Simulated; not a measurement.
Theory: DFT PBE, scalar-relativistic, plane waves, PAW. All cells share a 420 eV cutoff and Γ-centred k meshes spaced at most about 0.3 Å⁻¹ (about 0.25 or finer for metals, 2π included). No spin polarisation in the final relaxations.

These are static total energies at zero pressure. All come from trial cells, and lower structures may exist.

Question: These unrelaxed guesses for Mg2ZnTe3 are each relaxed within their symmetry. Order them by the energy at which they end, lowest first.
A.

```
Mg Zn Te
1.0
     4.16072    0.00000    0.00000
    -2.08036    3.60329    0.00000
     0.00000    0.00000   20.32462
Mg Zn Te
4 2 6
Direct
  0.00000 0.00000 0.08333
  0.00000 0.00000 0.75000
  0.00000 0.00000 0.91667
  0.00000 0.00000 0.25000
  0.00000 0.00000 0.41667
  0.00000 0.00000 0.58333
  0.33333 0.66667 0.00000
  0.33333 0.66667 0.33333
  0.33333 0.66667 0.66667
  0.66667 0.33333 0.16667
  0.66667 0.33333 0.50000
  0.66667 0.33333 0.83333
```

B.

```
Mg Zn Te
1.0
    -2.07836    2.07836    8.81774
     2.07836   -2.07836    8.81774
     2.07836    2.07836   -8.81774
Mg Zn Te
2 1 3
Direct
  0.83333 0.83333 0.00000
  0.16667 0.16667 0.00000
  0.50000 0.50000 0.00000
  0.00000 0.00000 0.00000
  0.66667 0.66667 0.00000
  0.33333 0.33333 0.00000
```

Answer: A (ends in P-6m2, 0 meV/atom), B (ends in I4/mmm, 17 meV/atom).

Spin–orbit coupling, which can matter for Te, is left out. Cells relaxed within their symmetry can be saddle points. Some structure types and database cells were kept out of the candidates from the start, so a known form may be missing.

Cost: of two of the runs behind this (PBE cell relaxation; inputs of 6 to 12 atoms), the shorter took 15 min of wall time and the longer 16 min, on one thread of Intel Xeon at 2.5 GHz (Skylake/Cascade Lake). Launch command: `dft run input.yaml --threads 1 --pin off --max-ram 2560MiB --backend cpu --events-out ev --progress --plain --runs-dir out`. The hosts were shared, so the times are rough. The program was a development build.
